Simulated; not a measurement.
Level of theory: DFT PBE, scalar-relativistic, plane waves, PAW. Settings: cutoff 420 eV, Γ-centred meshes spaced at most about 0.3 Å⁻¹, and about 0.25 Å⁻¹ or finer for metals (2π included), Gaussian smearing. No spin polarisation.

Formation energies are uncorrected and refer to the elements' standard structures at the same level (Cl₂ as a molecule).

All energies are static (0 K, no zero-point motion). The comparison covers the computed candidates alone. Weakly bound directions are ill-defined at this level, which has no dispersion term. These runs have no spin–orbit coupling, which can matter for Hf. Kohn–Sham gaps at this level usually fall short of measured ones.

A search for HfCl6 gave 5 distinct relaxed structures. Coordination counts Cl atoms around Hf (those within 1.25 times the shortest such distance or 1.15 times the sum of covalent radii, 1.27 where that leaves under three; the shortest distance is added where it exceeds 1.18 times the sum of covalent radii). Cells relaxed within their symmetry can be saddle points.

Problem. Which structure of HfCl6 came out lowest?

Solution. The one with space group P1 (No. 1), reached from: a relaxed cell, shaken at random and relaxed again. It has a = 6.310 Å, b = 8.335 Å, c = 11.127 Å, α = 86.1°, β = 76.4°, γ = 89.3°, 40.5 Å³/atom, a gap of 2.54 eV on the mesh. Hf on its first site has 2 Cl at 2.32 Å, 2 Cl at 2.49–2.50 Å and 2 Cl at 2.67–2.68 Å; Hf on its second site is surrounded by 2 Cl at 2.32–2.33 Å, 2 Cl at 2.49 Å and 2 Cl at 2.66–2.68 Å; around Cl on its first site lies 1 Cl at 2.02 Å; Cl on its second site has 1 Cl at 2.02 Å; 10 more sites not described. Its energy over the elements is −1.348 eV/atom. It lies below the elements, which doesn't yet make it stable against other compounds or structures. An observed structure of this formula, if there is one, may be missing.

```xyz
14
Lattice="6.3105 0.0000 0.0000 0.1003 8.3343 0.0000 2.6216 0.7309 10.7889" Properties=species:S:1:pos:R:3 pbc="T T T"
Hf    4.7296    0.9959    0.0107
Hf    1.6773    6.8935    0.0864
Cl    7.0512    8.1907    5.4860
Cl    5.7460    6.6457    5.4596
Cl    2.6963    2.0810    5.8018
Cl    2.5331    3.4563    4.3472
Cl    6.4931    3.1648    9.1948
Cl    5.6097    2.5496    1.4889
Cl    3.0920    1.2444    9.4456
Cl    2.6865    0.6206    1.3817
Cl    2.5657    5.4555    1.6882
Cl    3.4319    6.0610    9.4005
Cl    5.9478    7.3680    1.4367
Cl    6.3446    7.9981    9.5052
```

Problem. How much higher is the Pm-3m structure with 49.5 Å³/atom and coordination Hf 24 from 5.1 Å (reached from: CaB6 type (Pm-3m))?

Solution. 2.22 eV/atom. It has no gap on its mesh. It holds Cl–Cl pairs (shortest 2.11 Å).

Problem. How much higher is the P3m1 structure with 51.0 Å³/atom and coordination Hf 4 (reached from: random cell)?

Solution. 41 meV/atom. Its gap on the mesh is 2.73 eV. It holds Cl–Cl pairs (shortest 2.00 Å).

Some structure types and database cells were kept out of the candidates from the start, so a known form may be missing.
